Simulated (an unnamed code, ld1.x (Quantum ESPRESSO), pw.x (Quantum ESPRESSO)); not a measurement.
## What a changed setting does to a pw.x run (bcc Au)

Potential: ultrasoft, ld1.x (Quantum ESPRESSO) 7.5, PBE; core [Xe] 4f14, reference 5d10 6s1 6p0; waves: 6s (bound): rcut 1.50, rcutus 2.05 bohr; 6s channel at 2.85 Ry: rcut 1.50, rcutus 2.05 bohr; 6p (bound, empty): rcut 3.40, rcutus 4.00 bohr; 6p channel at 2.4 Ry: rcut 3.40, rcutus 4.00 bohr; 5d (bound): rcut 1.90, rcutus 2.50 bohr; 5d channel at -0.1 Ry: rcut 1.90, rcutus 2.50 bohr; local part: all-electron potential smoothed inside 2.15 bohr (lloc = -1); core correction: a·sin(br)/r model core inside 1.65 bohr; augmentation: PSQ, inside the norm-conserving radii.

The reference run (k-mesh 14³, cutoffs 40/320 Ry, Fermi–Dirac 0.01 Ry, mixing_beta 0.4, conv_thr 1e-9, no spin) gives 0.97 GPa at 18.006 Å³/atom, where all-electron LAPW gives 0.07 GPa. This run, with its own iteration cap, changes k-mesh points per axis to 20.

```
&control
  calculation='scf', prefix='x', pseudo_dir='./', outdir='./tmp', tstress=.true., disk_io='none'
/
&system
  ibrav=0, nat=1, ntyp=1, ecutwfc=40, ecutrho=320, nbnd=13,
  occupations='smearing', smearing='fd', degauss=0.01
/
&electrons
  conv_thr=1e-09, mixing_beta=0.4, electron_maxstep=70
/
ATOMIC_SPECIES
Au 1.0 Au.UPF
CELL_PARAMETERS angstrom
  -1.65114704 1.65114704 1.65114704
  1.65114704 -1.65114704 1.65114704
  1.65114704 1.65114704 -1.65114704
ATOMIC_POSITIONS crystal
Au 0.0000 0.0000 0.0000
K_POINTS automatic
20 20 20 0 0 0
```

```bash
pw.x < Au.scf.in > Au.scf.out
```

Question: How does the run end?

Answer: It converges in 9 iterations; the free energy moves by -2.3 meV/atom and the pressure by +0.05 GPa.

```
Message from routine setup:
     using ibrav=0 with symmetry is DISCOURAGED, use correct ibrav instead
     lattice parameter (alat)  =       5.4044  a.u.
     unit-cell volume          =     121.5105 (a.u.)^3
     number of electrons       =        11.00
     number of Kohn-Sham states=           13
     kinetic-energy cutoff     =      40.0000  Ry
     charge density cutoff     =     320.0000  Ry
     scf convergence threshold =      1.0E-09
     Exchange-correlation= PBE
     number of k points=   256  Fermi-Dirac smearing, width (Ry)=  0.0100
     iteration #  1     ecut=    40.00 Ry     beta= 0.40
     total energy              =     -71.25285197 Ry
     estimated scf accuracy    <       0.06156406 Ry
     iteration #  2     ecut=    40.00 Ry     beta= 0.40
     total energy              =     -71.26357220 Ry
     estimated scf accuracy    <       0.00094153 Ry
     iteration #  3     ecut=    40.00 Ry     beta= 0.40
     total energy              =     -71.26376365 Ry
     estimated scf accuracy    <       0.00042009 Ry
     [... 3 iterations left out ...]
     iteration #  7     ecut=    40.00 Ry     beta= 0.40
     total energy              =     -71.26377265 Ry
     estimated scf accuracy    <       0.00000005 Ry
     iteration #  8     ecut=    40.00 Ry     beta= 0.40
     total energy              =     -71.26377265 Ry
     estimated scf accuracy    <       0.00000002 Ry
     iteration #  9     ecut=    40.00 Ry     beta= 0.40
     the Fermi energy is    14.6921 ev
!    total energy              =     -71.26377265 Ry
     estimated scf accuracy    <          1.2E-11 Ry
     smearing contrib. (-TS)   =      -0.00127828 Ry
     The total energy is F=E-TS. E is the sum of the following terms:
     one-electron contribution =       7.12530012 Ry
     hartree contribution      =       8.23687147 Ry
     xc contribution           =     -16.06107515 Ry
     ewald contribution        =     -70.56359081 Ry
     convergence has been achieved in   9 iterations
          total   stress  (Ry/bohr**3)                   (kbar)     P=       10.27
     Message from routine punch:
     Nothing written, as per user request (disk_io='none')
```

The run took about 30 s on one core of a shared host (Neoverse-V1, 32 threads, 247 GiB, load 12).
